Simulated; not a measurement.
MgBr2 built on the CdI2 prototype, relaxed with r2SCAN+rVV10: space group P-3m1 (No. 164), trigonal; a = 3.827 Å, c = 6.269 Å in the conventional setting, 26.51 Å³ an atom. Mg is surrounded by 6 Br at 2.67 Å; Br is surrounded by 3 Mg at 2.67 Å. One-shot G0W0@PBE on a 6×6×2 mesh (contour deformation, no spin-orbit coupling), from a PBE gap of 4.363 eV over the mesh points (the G0W0 gap is direct on the mesh); the number N of bands summed and the screening cutoff rise together. No spin polarisation and no zero-point or thermal motion.

```csv
N,cutoff (eV),1000/N,G0W0 gap (eV)
141,80,7.092,6.378
311,140,3.215,6.556
```

Q: Lay a straight line in 1000/N through these rows.

A: The slope is -0.0459 eV per unit of 1000/N and the intercept 6.704 eV.

Q: Predict the gap at N = 561 (210 eV).

A: 6.704 + (-0.0459) × 1.783 = 6.622 eV; the run gives 6.633 eV, +0.011 eV from the line.

Q: With that run's result added, what limit do the last two rows suggest?

A: Their slope is (6.633 − 6.556)/(1.783 − 3.215) = -0.0538, which meets 1/N = 0 at 6.73 eV, against 6.704 eV from the first line. The slope steepens, so 1/N isn't yet asymptotic and the true limit probably lies higher still; the k mesh isn't extrapolated.

Spin-orbit coupling is left out.

Run times: 3 timed runs behind this (inputs of 3 atoms) needed 22 s to 8.3 min of wall time each, on 2 threads of Arm Neoverse V2. Launch command: `dft run input.yaml --threads 2 --pin off --max-ram 3686MiB --backend cpu --events-out ev --progress --plain --runs-dir out`. The hosts were shared with other jobs. The program was a development build.
